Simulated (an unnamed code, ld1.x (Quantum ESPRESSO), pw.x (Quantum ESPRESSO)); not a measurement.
## Equation-of-state test of one TM potential (La (Z = 57))

```
Element                 : lanthanum (La)
Generator               : ld1.x (Quantum ESPRESSO) 7.5
Type                    : norm-conserving Troullier–Martins (Kleinman–Bylander form)
Functional              : PBE
Relativity              : scalar-relativistic
Frozen core             : [Xe]
Valence charge          : 3
Reference configuration : 4f0 5d1 6s1 6p1
Partial waves           : 6s (bound): rc 3.40 bohr; 5d (bound): rc 3.05 bohr; 4f (bound, empty): rc 1.85 bohr; 6p (bound): rc 4.10 bohr
Local potential         : the p channel
Core correction         : none
```

Atomic tests: cutoffs needed: 10 Ry and 15 Ry (the cutoffs (Ry, on a coarse ladder) from which the occupation-weighted sum of valence levels, in a spherical-Bessel basis at the reference potential, stays within 10 and 1 mRy of its value at 400 Ry) The cutoffs count occupied waves only; the empty 4f level needs 100 Ry at the loose tolerance.; ghost test: no extra level below or beside the all-electron valence levels (s, d, f, p tested) (spherical-Bessel basis up to 400 Ry, 20 bohr box); largest excitation error: +166 meV (all-electron minus pseudo) for 4f0 5d0 6s2 6p1, out of 7 test configurations.

Crystal test: sc La in pw.x 7.5, no spin, 10³ k-points, Fermi–Dirac smearing 0.01 Ry, cutoffs 35/140 Ry. The reference is all-electron LAPW (unnamed code) with the same functional, mesh and smearing; V0 and B0 come from Birch–Murnaghan fits to the pressures at five volumes. Errors are pseudo minus all-electron; Δ is the rms difference of the E(V) curves that follow from these fits, minima aligned, over ±6 % about the mean V0. Mesh and smearing are coarse, so the numbers serve the comparison and aren't converged zero-temperature values; the lattice is a test structure that the element need not adopt.

```csv
V (Å³/atom),P all-electron (GPa),P pseudo (GPa)
35.159,1.20,12.43
36.084,0.55,10.84
37.009,-0.04,9.42
37.934,-0.56,8.15
38.859,-1.03,7.01
```

All-electron: a0 = 3.331 Å (V0 = 36.94 Å³/atom), B0 = 22.3 GPa.

Pseudopotential: mean pressure error (GPa): +9.54. The pressure does not cross zero within the volumes sampled, so no fit is given. The largest radius (4.10 bohr) exceeds half the bond length (3.15 bohr), so the spheres overlap, which is one possible source of error among others. This is a poor potential for the solid. The logarithmic derivative shows an extra or strongly shifted pseudo pole above the reference energy (s near 0.95 Ry).

**Question.** At the middle volume, how do free energy and pressure move when the wave cutoff is lowered (ecutrho kept at four times it)?

**Answer.**

```json
{"cutoff (Ry)": "16", "shift of F (meV/atom)": "+8.7", "shift of P (GPa)": "+0.10"}
{"cutoff (Ry)": "21", "shift of F (meV/atom)": "+6.6", "shift of P (GPa)": "+0.14"}
{"cutoff (Ry)": "28", "shift of F (meV/atom)": "+3.5", "shift of P (GPa)": "+0.08"}
```

The run at the middle volume (56 k-points, 8 iterations) took about 3.6 s on one core of a shared host (Neoverse-V2, 192 threads, 742 GiB, load 98).
